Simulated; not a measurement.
## CoP: the effect of Hubbard term

The system is CoP.

```xyz
2
Lattice="0.0000 2.3108 2.3108 2.3108 0.0000 2.3108 2.3108 2.3108 0.0000" Properties=species:S:1:pos:R:3 pbc="T T T"
Co    2.3108    2.3108    2.3108
P     0.0000    0.0000    0.0000
```

The cell was built by a generator and needn't be a form met in nature.

Alike in all runs:

- Program: an electronic-structure code
- Task: projected density of states
- Functional: r2SCAN
- Potentials or basis: built-in PAW
- Cutoff: 500 eV (not typed: the program's choice for these potentials)
- k mesh: 10 × 10 × 10
- Occupations: fermi-dirac, width 0.05 eV
- Spin: collinear spin, ferromagnetic start
- Starting moments: [2.0, 0.0] μB
- Hubbard projectors: ortho-atomic (the default)
- Double counting: fll (the default)

```tsv
Hubbard term	pressure (GPa)	moment (μB)
Co d U = 1 eV	?	?
Co d U = 2 eV	4.1	0.47
Co d U = 6 eV	36.2	2.07
Co d U = 8 eV	44.2	2.10
```

Task: What does the run with Hubbard term Co d U = 1 eV give?

Result: Pressure -0.9 GPa; moment 0.18 μB.

Worked out: A straight line through the other rows of the pressure, of slope 6.87 GPa per eV, extrapolates to -1.6 GPa, against the run's -0.9. The moment follows no smooth curve through the other rows.

Caveats: the magnetic or orbital state may not be the lowest; the PAW data sets come from PBE, with cores solved anew for the run's functional, which leaves a small shift of forces and pressure; the U is typed as a test and isn't derived for this compound; the density of states is complete only up to the lowest level of the last band computed; a cell with one magnetic atom can't hold antiferromagnetic order, which such compounds often take (some runs); the pressure on the cell as given is tens of GPa (some runs); the starting moments weren't kept (some runs).

Runs at the PBE level aren't shown here.

Cost: 4 timed runs behind this (inputs of 2 atoms) took 1.7 to 3.3 min of wall time each, on 2 threads of Arm Neoverse V1. Launch command: `dft run input.yaml --threads 2 --pin off --max-ram 5632MiB --backend cpu --events-out ev --progress --plain --runs-dir out`. The hosts were shared, so the times are rough. The program was a development build.
